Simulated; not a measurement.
# SrGaSnH: a short molecular-dynamics run, part 2 of 2

A trajectory of SrGaSnH, a distorted structure with 4 atoms that was not relaxed first: 60 steps of 0.5 fs under a Langevin thermostat and barostat at 600 K and 1 GPa.

DFT PBE, plane waves, PAW, scalar-relativistic, no spin polarisation. The steps go on from the part before.

## Step 3: More of the same log

Output, continued:

```text
md step    16: t =     8.00 fs  T =   485.6 K  F+E_penalty+E_count = -13368.74043626 eV  E_kin = 0.251053 eV  conserved = -13368.16583191 eV  P_inst = 1.3021 GPa  V = 90.2397 Å³  selection 1  (4 SCF iters)
md step    17: t =     8.50 fs  T =   438.3 K  F+E_penalty+E_count = -13368.74677031 eV  E_kin = 0.226627 eV  conserved = -13368.16583223 eV  P_inst = 1.2547 GPa  V = 90.3320 Å³  selection 1  (4 SCF iters)
md step    18: t =     9.00 fs  T =   407.3 K  F+E_penalty+E_count = -13368.75180637 eV  E_kin = 0.210587 eV  conserved = -13368.16584759 eV  P_inst = 1.2226 GPa  V = 90.4294 Å³  selection 1  (4 SCF iters)
md step    19: t =     9.50 fs  T =   380.4 K  F+E_penalty+E_count = -13368.75542411 eV  E_kin = 0.196662 eV  conserved = -13368.16586481 eV  P_inst = 1.2006 GPa  V = 90.5311 Å³  selection 1  (5 SCF iters)
md step    20: t =    10.00 fs  T =   428.2 K  F+E_penalty+E_count = -13368.75866568 eV  E_kin = 0.221386 eV  conserved = -13368.16593555 eV  P_inst = 1.2284 GPa  V = 90.6442 Å³  selection 1  (8 SCF iters)
md step    21: t =    10.50 fs  T =   471.9 K  F+E_penalty+E_count = -13368.76155365 eV  E_kin = 0.243972 eV  conserved = -13368.16592449 eV  P_inst = 1.2593 GPa  V = 90.7585 Å³  selection 1  (5 SCF iters)
md step    22: t =    11.00 fs  T =   522.4 K  F+E_penalty+E_count = -13368.76346477 eV  E_kin = 0.270090 eV  conserved = -13368.16590139 eV  P_inst = 1.2897 GPa  V = 90.8817 Å³  selection 1  (5 SCF iters)
md step    23: t =    11.50 fs  T =   572.4 K  F+E_penalty+E_count = -13368.76395344 eV  E_kin = 0.295932 eV  conserved = -13368.16595134 eV  P_inst = 1.3271 GPa  V = 91.0032 Å³  selection 1  (4 SCF iters)
md step    24: t =    12.00 fs  T =   598.9 K  F+E_penalty+E_count = -13368.76255720 eV  E_kin = 0.309656 eV  conserved = -13368.16596700 eV  P_inst = 1.3674 GPa  V = 91.1127 Å³  selection 1  (5 SCF iters)
md step    25: t =    12.50 fs  T =   616.0 K  F+E_penalty+E_count = -13368.75965782 eV  E_kin = 0.318493 eV  conserved = -13368.16596801 eV  P_inst = 1.4038 GPa  V = 91.2291 Å³  selection 1  (5 SCF iters)
md step    26: t =    13.00 fs  T =   599.5 K  F+E_penalty+E_count = -13368.75585293 eV  E_kin = 0.309945 eV  conserved = -13368.16593914 eV  P_inst = 1.4208 GPa  V = 91.3421 Å³  selection 1  (5 SCF iters)
md step    27: t =    13.50 fs  T =   617.6 K  F+E_penalty+E_count = -13368.75061005 eV  E_kin = 0.319327 eV  conserved = -13368.16596168 eV  P_inst = 1.4672 GPa  V = 91.4438 Å³  selection 1  (5 SCF iters)
md step    28: t =    14.00 fs  T =   553.2 K  F+E_penalty+E_count = -13368.74461133 eV  E_kin = 0.286014 eV  conserved = -13368.16588069 eV  P_inst = 1.4645 GPa  V = 91.5387 Å³  selection 1  (5 SCF iters)
md step    29: t =    14.50 fs  T =   536.6 K  F+E_penalty+E_count = -13368.74014722 eV  E_kin = 0.277425 eV  conserved = -13368.16582283 eV  P_inst = 1.4722 GPa  V = 91.6340 Å³  selection 1  (7 SCF iters)
md step    30: t =    15.00 fs  T =   501.3 K  F+E_penalty+E_count = -13368.73800737 eV  E_kin = 0.259197 eV  conserved = -13368.16578080 eV  P_inst = 1.4479 GPa  V = 91.7300 Å³  selection 1  (7 SCF iters)
md step    31: t =    15.50 fs  T =   541.6 K  F+E_penalty+E_count = -13368.73865521 eV  E_kin = 0.280045 eV  conserved = -13368.16577120 eV  P_inst = 1.4466 GPa  V = 91.8282 Å³  selection 1  (4 SCF iters)
md step    32: t =    16.00 fs  T =   521.5 K  F+E_penalty+E_count = -13368.74167696 eV  E_kin = 0.269662 eV  conserved = -13368.16577313 eV  P_inst = 1.3889 GPa  V = 91.9284 Å³  selection 1  (4 SCF iters)
md step    33: t =    16.50 fs  T =   498.8 K  F+E_penalty+E_count = -13368.74658576 eV  E_kin = 0.257920 eV  conserved = -13368.16579132 eV  P_inst = 1.3138 GPa  V = 92.0255 Å³  selection 1  (4 SCF iters)
md step    34: t =    17.00 fs  T =   481.0 K  F+E_penalty+E_count = -13368.75348327 eV  E_kin = 0.248719 eV  conserved = -13368.16582727 eV  P_inst = 1.2222 GPa  V = 92.1263 Å³  selection 1  (4 SCF iters)
md step    35: t =    17.50 fs  T =   525.2 K  F+E_penalty+E_count = -13368.76331691 eV  E_kin = 0.271569 eV  conserved = -13368.16595822 eV  P_inst = 1.1404 GPa  V = 92.2272 Å³  selection 1  (4 SCF iters)
md step    36: t =    18.00 fs  T =   540.9 K  F+E_penalty+E_count = -13368.77423598 eV  E_kin = 0.279691 eV  conserved = -13368.16596990 eV  P_inst = 1.0325 GPa  V = 92.3104 Å³  selection 1  (4 SCF iters)
md step    37: t =    18.50 fs  T =   577.1 K  F+E_penalty+E_count = -13368.78488240 eV  E_kin = 0.298391 eV  conserved = -13368.16608061 eV  P_inst = 0.9383 GPa  V = 92.3700 Å³  selection 1  (4 SCF iters)
md step    38: t =    19.00 fs  T =   622.5 K  F+E_penalty+E_count = -13368.79515371 eV  E_kin = 0.321863 eV  conserved = -13368.16610529 eV  P_inst = 0.8416 GPa  V = 92.4206 Å³  selection 1  (4 SCF iters)
md step    39: t =    19.50 fs  T =   614.4 K  F+E_penalty+E_count = -13368.80402718 eV  E_kin = 0.317688 eV  conserved = -13368.16608205 eV  P_inst = 0.7149 GPa  V = 92.4632 Å³  selection 1  (5 SCF iters)
md step    40: t =    20.00 fs  T =   611.2 K  F+E_penalty+E_count = -13368.81113145 eV  E_kin = 0.316019 eV  conserved = -13368.16605941 eV  P_inst = 0.5997 GPa  V = 92.4954 Å³  selection 1  (6 SCF iters)
md step    41: t =    20.50 fs  T =   635.5 K  F+E_penalty+E_count = -13368.81664548 eV  E_kin = 0.328566 eV  conserved = -13368.16605422 eV  P_inst = 0.5058 GPa  V = 92.5228 Å³  selection 1  (4 SCF iters)
md step    42: t =    21.00 fs  T =   556.9 K  F+E_penalty+E_count = -13368.82025519 eV  E_kin = 0.287914 eV  conserved = -13368.16600809 eV  P_inst = 0.3566 GPa  V = 92.5516 Å³  selection 1  (4 SCF iters)
md step    43: t =    21.50 fs  T =   551.3 K  F+E_penalty+E_count = -13368.82187589 eV  E_kin = 0.285060 eV  conserved = -13368.16596559 eV  P_inst = 0.2625 GPa  V = 92.5814 Å³  selection 1  (3 SCF iters)
md step    44: t =    22.00 fs  T =   564.3 K  F+E_penalty+E_count = -13368.82220658 eV  E_kin = 0.291773 eV  conserved = -13368.16596062 eV  P_inst = 0.1914 GPa  V = 92.5998 Å³  selection 1  (3 SCF iters)
md step    45: t =    22.50 fs  T =   541.1 K  F+E_penalty+E_count = -13368.82151578 eV  E_kin = 0.279768 eV  conserved = -13368.16593061 eV  P_inst = 0.1075 GPa  V = 92.6101 Å³  selection 1  (4 SCF iters)
md step    46: t =    23.00 fs  T =   589.7 K  F+E_penalty+E_count = -13368.82003947 eV  E_kin = 0.304900 eV  conserved = -13368.16592133 eV  P_inst = 0.0697 GPa  V = 92.6265 Å³  selection 1  (4 SCF iters)
md step    47: t =    23.50 fs  T =   577.0 K  F+E_penalty+E_count = -13368.81807908 eV  E_kin = 0.298315 eV  conserved = -13368.16589434 eV  P_inst = 0.0016 GPa  V = 92.6415 Å³  selection 1  (4 SCF iters)
md step    48: t =    24.00 fs  T =   592.4 K  F+E_penalty+E_count = -13368.81563939 eV  E_kin = 0.306317 eV  conserved = -13368.16589767 eV  P_inst = -0.0436 GPa  V = 92.6513 Å³  selection 1  (4 SCF iters)
md step    49: t =    24.50 fs  T =   608.7 K  F+E_penalty+E_count = -13368.81270820 eV  E_kin = 0.314698 eV  conserved = -13368.16589325 eV  P_inst = -0.0846 GPa  V = 92.6547 Å³  selection 1  (4 SCF iters)
md step    50: t =    25.00 fs  T =   640.5 K  F+E_penalty+E_count = -13368.80933453 eV  E_kin = 0.331157 eV  conserved = -13368.16589382 eV  P_inst = -0.1153 GPa  V = 92.6600 Å³  selection 1  (6 SCF iters)
md step    51: t =    25.50 fs  T =   622.6 K  F+E_penalty+E_count = -13368.80576372 eV  E_kin = 0.321926 eV  conserved = -13368.16587431 eV  P_inst = -0.1760 GPa  V = 92.6760 Å³  selection 1  (4 SCF iters)
md step    52: t =    26.00 fs  T =   531.6 K  F+E_penalty+E_count = -13368.80249944 eV  E_kin = 0.274851 eV  conserved = -13368.16585877 eV  P_inst = -0.2699 GPa  V = 92.6830 Å³  selection 1  (4 SCF iters)
md step    53: t =    26.50 fs  T =   493.6 K  F+E_penalty+E_count = -13368.79982983 eV  E_kin = 0.255215 eV  conserved = -13368.16586200 eV  P_inst = -0.3256 GPa  V = 92.6851 Å³  selection 1  (5 SCF iters)
md step    54: t =    27.00 fs  T =   454.3 K  F+E_penalty+E_count = -13368.79860186 eV  E_kin = 0.234879 eV  conserved = -13368.16585091 eV  P_inst = -0.3800 GPa  V = 92.6907 Å³  selection 1  (4 SCF iters)
md step    55: t =    27.50 fs  T =   440.8 K  F+E_penalty+E_count = -13368.79851045 eV  E_kin = 0.227927 eV  conserved = -13368.16584534 eV  P_inst = -0.4131 GPa  V = 92.6929 Å³  selection 1  (4 SCF iters)
md step    56: t =    28.00 fs  T =   468.3 K  F+E_penalty+E_count = -13368.79870752 eV  E_kin = 0.242138 eV  conserved = -13368.16584163 eV  P_inst = -0.4175 GPa  V = 92.6922 Å³  selection 1  (3 SCF iters)
md step    57: t =    28.50 fs  T =   414.4 K  F+E_penalty+E_count = -13368.79934832 eV  E_kin = 0.214261 eV  conserved = -13368.16583762 eV  P_inst = -0.4714 GPa  V = 92.7045 Å³  selection 1  (4 SCF iters)
md step    58: t =    29.00 fs  T =   386.8 K  F+E_penalty+E_count = -13368.80017841 eV  E_kin = 0.199974 eV  conserved = -13368.16584266 eV  P_inst = -0.5107 GPa  V = 92.7243 Å³  selection 1  (4 SCF iters)
md step    59: t =    29.50 fs  T =   460.5 K  F+E_penalty+E_count = -13368.80061459 eV  E_kin = 0.238095 eV  conserved = -13368.16583694 eV  P_inst = -0.4888 GPa  V = 92.7423 Å³  selection 1  (4 SCF iters)
Crystal: 4 atoms, lattice volume = 92.763 Å³
iter 1 solved again at ethr=2.89e-7 eV; its pass at ethr=3.10e-3 eV (dr2=1.10e-4 eV) is discarded
SCF iter   1: F=—  HF=-13368.801095 eV  |F-HF|=—  |Δ(HF+E_count)|=         —  Δρ=3.73e-4  dr2=1.16e-4  ethr=2.89e-7  ⟨swp⟩=3.0  Hψ=3837  notcnv=0
preconditioner: auto → Resta (q_TF=auto, 2.351 Å⁻¹)  ε∞=3.0  [insulator: Δε(μ)=0.332 eV  Ē_g=16.453 eV  σ=0.050 eV  W_gap=0.93  n_scr=20 (ndim 8)  ℏωp=23.1 eV  f_vac=0.000  D(μ)=0.11/eV (n_scr^D=0)  ε∞_Penn≈3.0]
SCF iter   2: F=—  HF=-13368.801075 eV  |F-HF|=—  |Δ(HF+E_count)|=   1.96e-5  Δρ=2.04e-4  dr2=3.49e-5  ethr=2.89e-7  ⟨swp⟩=1.3  Hψ=605  notcnv=0
SCF iter   3: F=—  HF=-13368.801071 eV  |F-HF|=—  |Δ(HF+E_count)|=   4.64e-6  Δρ=1.87e-5  dr2=2.79e-7  ethr=9.19e-8  ⟨swp⟩=2.0  Hψ=687  notcnv=0
SCF iter   4: F=—  HF=-13368.801074 eV  |F-HF|=—  |Δ(HF+E_count)|=   3.16e-6  Δρ=1.17e-5  dr2=8.85e-8  ethr=7.33e-10  ⟨swp⟩=3.0  Hψ=1366  notcnv=0
SCF iter   5: F=—  HF=-13368.801074 eV  |F-HF|=—  |Δ(HF+E_count)|=   3.30e-8  Δρ=4.49e-6  dr2=1.46e-8  ethr=2.33e-10  ⟨swp⟩=2.1  Hψ=813  notcnv=0
SCF iter   6: F=-13368.801074 eV  HF=-13368.801074 eV  |F-HF|=4.98e-10  |Δ(HF+E_count)|=  1.67e-10  Δρ=9.15e-7  dr2=6.27e-10  ethr=1.05e-11  ⟨swp⟩=5.6  Hψ=2549  notcnv=0
SCF 61 converged in 6 iterations: F = -13368.801074 eV  dr2 = 6.27e-10
md step    60: t =    30.00 fs  T =   475.5 K  F+E_penalty+E_count = -13368.80107394 eV  E_kin = 0.245840 eV  conserved = -13368.16583348 eV  P_inst = -0.5010 GPa  V = 92.7625 Å³  selection 1  (6 SCF iters)
Basis set: ecut = 420 eV, 1827 PW (Γ), exchange–correlation on 64×64×72 points (8 copies of the dense FFT grid, shifted against one another)
Initial wavefunctions: pseudopotential atomic-orbital guess (no wavefunctions were taken with the density)
iter 1 solved again at ethr=6.79e-7 eV; its pass at ethr=3.10e-3 eV (dr2=2.58e-4 eV) is discarded
SCF iter   1: F=—  HF=-13368.801077 eV  |F-HF|=—  |Δ(HF+E_count)|=         —  Δρ=4.58e-6  dr2=9.03e-9  ethr=6.79e-7  ⟨swp⟩=3.5  Hψ=4990  notcnv=0
eigensolver tolerance schedule: the retry pair's looser diagonalisation over-reported the residual by 28559.67 of it (diagonalisation noise at an unbounded share of the residual, at the tolerance the schedule requests for it); recorded, not acted on — ethr = c·dr2/N_el stays at c = 1.0e-1
preconditioner: auto → Resta (q_TF=auto, 2.351 Å⁻¹)  ε∞=3.0  [insulator: Δε(μ)=0.331 eV  Ē_g=16.452 eV  σ=0.050 eV  W_gap=0.93  n_scr=20 (ndim 8)  ℏωp=23.1 eV  f_vac=0.000  D(μ)=0.11/eV (n_scr^D=0)  ε∞_Penn≈3.0]
SCF iter   2: F=—  HF=-13368.801080 eV  |F-HF|=—  |Δ(HF+E_count)|=   3.45e-6  Δρ=3.58e-6  dr2=6.36e-9  ethr=2.38e-11  ⟨swp⟩=4.1  Hψ=2020  notcnv=0
SCF iter   3: F=-13368.801080 eV  HF=-13368.801080 eV  |F-HF|=1.03e-9  |Δ(HF+E_count)|=   1.86e-9  Δρ=2.27e-6  dr2=2.10e-9  ethr=1.05e-11  ⟨swp⟩=3.0  Hψ=2515  notcnv=0
SCF 62 converged in 3 iterations: F = -13368.801080 eV  dr2 = 2.10e-9
SCF converged after 3 iterations
Free energy (F): -13368.801080 eV
Harris-Foulkes:  -13368.801080 eV  (|F-HF|=1.03e-9)
Internal energy: -13368.799686 eV  (E = F + TS)
E sigma→0 (E₀):  -13368.800383 eV
Entropy (-TS):   -0.001394 eV (-0.349 meV/atom)
Fermi energy:    8.410288 eV
--- Per-component energies (eV) ---
  E_band       = -271.244430
  E_kinetic    = 560.275562
  E_local      = -3947.297373  (includes V_loc(G=0)·N_el)
  E_nonlocal   = 593.784332
  E_hartree    = 1828.344194
  E_xc         = -633.344925
  E_vxc        = -327.067344  (∫ρ·V_xc dr)
  E_paw        = -8820.145509  (= ΣΔE_a)
  E_vpaw       = -807.626896  (= ΣTr[D̂ρ^β])
  E_aug_tail   = -0.001212  (compensation charges beyond the density's cutoff)
  E_ewald      = -2950.414755
  E_smearing   = -0.001394  (= −TS)
  E_closure    = 0.000000  (closes the sum)
  Σ components = -13368.801080   (vs F -13368.801080, Δ=0.00e0)
--- Forces (eV/Å), atoms counted from 1 ---
  atom   1  Sr     0.45235180     0.61745933    -0.04342669
  atom   2  Sn    -0.69763542     0.32336325     0.47540362
  atom   3  H     -0.13188562    -0.02007757    -0.62082687
  atom   4  Ga     0.37716443    -0.92074351     0.18885182
  max |Σ_I F_I| component: 4.81e-6 eV/Å
--- Stress (GPa, compression-positive) ---
        0.103329      -0.364265      -0.026254
       -0.364265      -0.186052       0.061396
       -0.026254       0.061396      -2.269085
  P = ⅓ Tr σ = -0.7839 GPa (-7.839 kbar)
--- MD trajectory: 60 steps, t = 0.0 → 30.0 fs ---
  final state: T = 475.5 K   F+E_penalty+E_count = -13368.80107394 eV   E_kin = 0.245840 eV
  conserved energy: peak-to-peak 3.341e-4 eV (8.352e-5 eV/atom) over 30.0 fs
  cell: V = 92.7625 Å³ at the end; means of 61 rows, the approach among them: V = 91.4875 Å³, P_inst = 0.7955 GPa
  mean static stress (GPa): xx 1.4060  yy 0.3807  zz -0.3076  yz -0.2423  xz 0.6643  xy -1.0016
  the result is of one more SCF, on plane waves selected at the last cell: its energy does not rank with the rows'
```

Wall time 2.3 min (2 threads of an Arm CPU, shared host); peak memory 0.4 GiB.

## Step 4: Frames and traces

The trajectory, every 4 steps (energies from step 0); msd is the mean square displacement from the start, the centre of mass held:

| time (fs) | T (K) | potential energy change (meV/atom) | conserved energy change (meV/atom) | volume (Å³/atom) | pressure (GPa) | msd H (Å²) | msd Ga (Å²) | msd Sr (Å²) | msd Sn (Å²) |
| --- | --- | --- | --- | --- | --- | --- | --- | --- | --- |
| 0.0 | 450 | 0.0 | 0.00 | 22.52 | 1.3 | 0.000 | 0.000 | 0.000 | 0.000 |
| 2.0 | 363 | 3.9 | 0.02 | 22.50 | 1.2 | 0.003 | 0.000 | 0.000 | 0.000 |
| 4.0 | 323 | 4.1 | 0.02 | 22.50 | 1.2 | 0.008 | 0.000 | 0.000 | 0.000 |
| 6.0 | 495 | 2.5 | 0.02 | 22.50 | 1.4 | 0.014 | 0.001 | 0.001 | 0.000 |
| 8.0 | 486 | -3.1 | 0.01 | 22.56 | 1.3 | 0.018 | 0.001 | 0.001 | 0.000 |
| 10.0 | 428 | -7.6 | -0.02 | 22.66 | 1.2 | 0.025 | 0.002 | 0.002 | 0.000 |
| 12.0 | 599 | -8.6 | -0.03 | 22.78 | 1.4 | 0.038 | 0.003 | 0.003 | 0.000 |
| 14.0 | 553 | -4.1 | 0.00 | 22.88 | 1.5 | 0.058 | 0.005 | 0.004 | 0.000 |
| 16.0 | 522 | -3.4 | 0.02 | 22.98 | 1.4 | 0.073 | 0.007 | 0.005 | 0.000 |
| 18.0 | 541 | -11.5 | -0.03 | 23.08 | 1.0 | 0.077 | 0.009 | 0.006 | 0.000 |
| 20.0 | 611 | -20.8 | -0.05 | 23.12 | 0.6 | 0.068 | 0.011 | 0.007 | 0.000 |
| 22.0 | 564 | -23.5 | -0.02 | 23.15 | 0.2 | 0.057 | 0.014 | 0.008 | 0.000 |
| 24.0 | 592 | -21.9 | -0.01 | 23.16 | 0.0 | 0.052 | 0.017 | 0.009 | 0.000 |
| 26.0 | 532 | -18.6 | 0.00 | 23.17 | -0.3 | 0.050 | 0.021 | 0.011 | 0.000 |
| 28.0 | 468 | -17.7 | 0.00 | 23.17 | -0.4 | 0.044 | 0.025 | 0.012 | 0.000 |
| 30.0 | 475 | -18.2 | 0.01 | 23.19 | -0.5 | 0.036 | 0.028 | 0.014 | 0.000 |

time (fs), T (K) and a bar:
```
      0.0        450 ############
      1.5        415 #########
      2.5        381 ######
      4.0        323 
      5.0        372 #####
      6.5        522 ###################
      8.0        486 ###############
      9.0        407 ########
     10.5        472 ##############
     11.5        572 ########################
     13.0        599 ##########################
     14.5        537 ####################
     15.5        542 #####################
     17.0        481 ###############
     18.5        577 ########################
     19.5        614 ############################
     21.0        557 ######################
     22.0        564 #######################
     23.5        577 ########################
     25.0        640 ##############################
     26.0        532 ####################
     27.5        441 ###########
     28.5        414 #########
     30.0        475 ##############
```

## Step 5: Frames from the trajectory

Positions (Å) and forces (eV/Å):

```xyz
4
Lattice="4.478 0.002 0.004 -2.237 3.876 -0.003 0.004 -0.002 5.185" Properties=species:S:1:pos:R:3:forces:R:3 pbc="T T T" time_fs=4.0 T=323 dE=0.0162
Sr    2.193    3.817    5.147    0.320    0.422   -0.084
Sn    0.115    2.686    2.231   -1.854    0.609    0.066
H     2.354    1.252    4.847   -0.264    0.224   -0.315
Ga    2.122    1.491    3.062    1.798   -1.254    0.332
4
Lattice="4.480 0.002 0.004 -2.239 3.878 -0.003 0.004 -0.002 5.188" Properties=species:S:1:pos:R:3:forces:R:3 pbc="T T T" time_fs=7.5 T=517 dE=-0.0056
Sr    2.182    3.817    5.147    0.403    0.400   -0.079
Sn    0.118    2.689    2.232   -1.717    0.530    0.089
H     2.400    1.241    4.807   -0.332    0.261   -0.177
Ga    2.145    1.492    3.067    1.646   -1.192    0.167
4
Lattice="4.492 0.002 0.004 -2.245 3.889 -0.003 0.004 -0.002 5.202" Properties=species:S:1:pos:R:3:forces:R:3 pbc="T T T" time_fs=11.0 T=522 dE=-0.0354
Sr    2.176    3.823    5.158    0.392    0.430   -0.083
Sn    0.120    2.696    2.234   -1.555    0.476    0.097
H     2.415    1.291    4.735   -0.239    0.143    0.269
Ga    2.170    1.495    3.079    1.402   -1.049   -0.282
4
Lattice="4.506 0.002 0.004 -2.252 3.901 -0.003 0.004 -0.002 5.218" Properties=species:S:1:pos:R:3:forces:R:3 pbc="T T T" time_fs=15.0 T=501 dE=-0.0099
Sr    2.166    3.828    5.170    0.351    0.516   -0.083
Sn    0.120    2.704    2.235   -1.361    0.449    0.115
H     2.414    1.394    4.662   -0.051   -0.066    1.046
Ga    2.200    1.500    3.090    1.061   -0.900   -1.079
4
Lattice="4.518 0.002 0.004 -2.257 3.910 -0.003 0.004 -0.002 5.231" Properties=species:S:1:pos:R:3:forces:R:3 pbc="T T T" time_fs=19.0 T=623 dE=-0.0671
Sr    2.157    3.832    5.178    0.328    0.681   -0.078
Sn    0.116    2.710    2.235   -1.192    0.451    0.224
H     2.402    1.500    4.738   -0.058   -0.247    0.475
Ga    2.229    1.505    3.096    0.923   -0.884   -0.620
4
Lattice="4.521 0.002 0.004 -2.259 3.913 -0.003 0.004 -0.002 5.234" Properties=species:S:1:pos:R:3:forces:R:3 pbc="T T T" time_fs=22.5 T=541 dE=-0.0934
Sr    2.147    3.832    5.177    0.346    0.773   -0.080
Sn    0.112    2.713    2.233   -1.047    0.416    0.356
H     2.372    1.507    4.875   -0.088   -0.320   -0.263
Ga    2.253    1.508    3.097    0.790   -0.869   -0.014
4
Lattice="4.522 0.002 0.004 -2.260 3.914 -0.003 0.004 -0.002 5.236" Properties=species:S:1:pos:R:3:forces:R:3 pbc="T T T" time_fs=26.0 T=532 dE=-0.0744
Sr    2.139    3.830    5.171    0.389    0.742   -0.069
Sn    0.109    2.712    2.231   -0.877    0.374    0.447
H     2.361    1.464    4.982   -0.105   -0.229   -0.563
Ga    2.278    1.509    3.095    0.592   -0.886    0.186
4
Lattice="4.523 0.002 0.004 -2.260 3.915 -0.003 0.004 -0.002 5.237" Properties=species:S:1:pos:R:3:forces:R:3 pbc="T T T" time_fs=30.0 T=475 dE=-0.0730
Sr    2.128    3.829    5.164    0.452    0.617   -0.043
Sn    0.106    2.712    2.233   -0.698    0.323    0.475
H     2.353    1.380    5.019   -0.132   -0.020   -0.621
Ga    2.304    1.509    3.097    0.377   -0.921    0.189
```

## Step 6: What came out

The summary covers parts 1 to 2. Changes of volume or cell count from the first structure of part 1.

```
                              quantity                                     value
                                length                        60 steps of 0.5 fs
      temperature, first and last step                             450 and 475 K
              temperature, second half             mean 537 K, from 387 to 640 K
         potential energy, second half               -17 meV/atom from the start
largest change of the conserved energy                             0.06 meV/atom
           volume, first and last step                   22.52 and 23.19 Å³/atom
 mean square displacement, second half  H 0.058, Ga 0.016, Sr 0.009, Sn 0.000 Å²
```

Against a set 600 K the second half averages 537 K with a spread of 67 K (in equilibrium 4 atoms would scatter by about 245 K, over a far longer run). The conserved energy strays from its start by at most 0.06 meV/atom, under 0.1 % of the mean kinetic energy, which is good for a step of 0.5 fs. No atom gets farther than 0.28 Å from its start, with the drift of the whole removed, against a typical distance of 2.1 Å between sites at the start. The volume changes by +3.0 % from first to last step. A run of 30 fs with 4 atoms shows the motion but fixes no equilibrium value. The nuclei move classically, without zero-point motion, which matters most for hydrogen.
